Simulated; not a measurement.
## TaPbS$_{2}$ in the program, settings compared

Input:

```yaml
crystal:
  lattice:
    - [3.345269, 0.0, 0.0]
    - [-1.672634, 2.89709, 0.0]
    - [0.0, 0.0, 9.092518]
  atoms:
    - { symbol: Ta, position: [0.3333, 0.6667, 0.5] }
    - { symbol: S, position: [0.0, 0.0, 0.31] }
    - { symbol: S, position: [0.0, 0.0, 0.69] }
    - { symbol: Pb, position: [0.0, 0.0, 0.0] }
  symmetry: { tolerance: 0.0003 }
kpoints:
  mp_grid: { grid: [6, 6, 2], shift: [0, 0, 0] }
magnetization:
  spin_polarized: false
scf:
  occupations: { method: fermi_dirac, width: 0.0105 }
hamiltonian:
  pseudopotentials: { kind: paw }
  xc: r2scan
basis:
  ecutwfc: 500
output:
  forces: true
  stress: true
  eigenvalues: true
```

Run with:

```bash
dft run input.yaml --threads 1 --pin off --max-ram 2560MiB --backend cpu --events-out ev --progress --plain --runs-dir out
```

Origin of the cell: a known structure type with other elements, at an estimated volume, so it need not be a known compound.

Output of this run (shortened):

```
SCF iter   1: F=—  HF=-23680.310438 eV  Δρ=6.81e-3  dr2=7.37e-2  dr2_τ=2.79e-2
SCF iter   2: F=—  HF=-23680.364634 eV  Δρ=4.07e-3  dr2=9.27e-3  dr2_τ=1.28e-3  defer=7
SCF iter   3: F=—  HF=-23680.367491 eV  Δρ=2.01e-3  dr2=1.07e-2  dr2_τ=1.32e-4  defer=7
SCF iter   4: F=—  HF=-23680.368064 eV  Δρ=5.31e-4  dr2=3.53e-4  dr2_τ=4.07e-5  defer=7
SCF iter   5: F=—  HF=-23680.368058 eV  Δρ=2.43e-4  dr2=2.17e-4  dr2_τ=1.49e-5  defer=7
SCF iter   6: F=—  HF=-23680.368062 eV  Δρ=5.38e-5  dr2=6.27e-6  dr2_τ=7.80e-8  defer=7
SCF iter   7: F=—  HF=-23680.368067 eV  Δρ=1.37e-5  dr2=9.09e-7  dr2_τ=1.88e-8  defer=7
SCF iter   8: F=-23680.368067 eV  HF=-23680.368067 eV  Δρ=3.46e-6  dr2=4.84e-8  dr2_τ=1.48e-9
SCF 1 converged in 8 iterations: F = -23680.368067 eV  dr2 = 4.84e-8
SCF converged after 8 iterations
Free energy (F): -23680.368067 eV
Harris-Foulkes:  -23680.368067 eV  (|F-HF|=4.21e-8)
Internal energy: -23680.365480 eV  (E = F + TS)
E sigma→0 (E₀):  -23680.366773 eV
Entropy (-TS):   -0.002587 eV (-0.647 meV/atom)
Fermi energy:    10.289951 eV
--- Per-component energies (eV) ---
  E_band       = -247.220228
  E_kinetic    = 865.055943
  E_local      = -2238.056970  (includes V_loc(G=0)·N_el)
  E_nonlocal   = 420.228717
  E_hartree    = 851.487436
  E_xc         = -595.236627
  E_vxc        = -554.470147  (∫ρ·V_xc dr)
  E_paw        = -20074.949968  (= ΣΔE_a)
  E_vpaw       = -473.262605  (= ΣTr[D̂ρ^β])
  E_aug_tail   = 0.000101  (compensation charges beyond the density's cutoff)
  E_vtau       = 30.304787  (kinetic-family band-sum trace: ∫τ·v_τ [+ j·A + Jᵃ·Aᵃ] dr)
  E_ewald      = -2908.883801
  E_core_change = -0.010311  (= ΣΔE_core)
  E_smearing   = -0.002587  (= −TS)
  Σ components = -23680.368067   (vs F -23680.368067, Δ=0.00e0)
--- Forces (eV/Å), atoms counted from 1 ---
  atom   1  Ta    -0.000000     0.000000     0.000000
  atom   2  S     -0.000000     0.000000     2.727372
  atom   3  S     -0.000000     0.000000    -2.727372
  atom   4  Pb     0.000000     0.000000     0.000000
  max |Σ_I F_I| component: 2.80e-16 eV/Å
--- Stress (GPa, compression-positive) ---
       -3.719011      -0.000000       0.000000
       -0.000000      -3.719011       0.000000
        0.000000       0.000000     -11.575322
  P = ⅓ Tr σ = -6.3378 GPa (-63.378 kbar)
```

The same input was run again with these changes:

1. `scf.mixing.preconditioner` default → none; `scf.occupations.method` fermi_dirac → methfessel_paxton; `scf.occupations.width` 0.0105 → 0.2
2. `hamiltonian.xc` r2scan → revpbe; `hamiltonian.hubbard` default → { sites: [{ species: Ta, l: d, u_eff: 6.0 }], double_counting: fll }
3. `accuracy` default → low
4. `kpoints.mp_grid.kspacing` default → 0.3; `scf.max_iter` default → 80

| run | end | SCF iterations | P (GPa) | max force component (eV/Å) | moment (μB) | ΔE(σ→0) (meV/atom) |
| --- | --- | --- | --- | --- | --- | --- |
| base | converged | 8 | -6.34 | 2.727 | – | 0 |
| 1 | converged | 11 | -6.32 | 2.714 | – | -1.80 |
| 2 | converged | 15 | -0.88 | 2.074 | – | – |
| 3 | converged | 8 | -6.34 | 2.727 | – | 0.00 |
| 4 | input refused | 0 | – | – | – | – |

Energies are compared only where functional, datasets, charge and starting cell are the same.

Caveats of the base run: no moments, though an odd count or open d shells may carry them; no spin-orbit coupling, though heavy elements are present; the k mesh is coarse if the cell is a metal.

Run 1: wide smearing.
Run 2: forces of this functional can be a tenth off on datasets made under PBE.

The base run ran for 9.4 s on 1 thread of Arm Neoverse V1, on a shared host, peak memory 0.5 GiB, from the program's own first density.
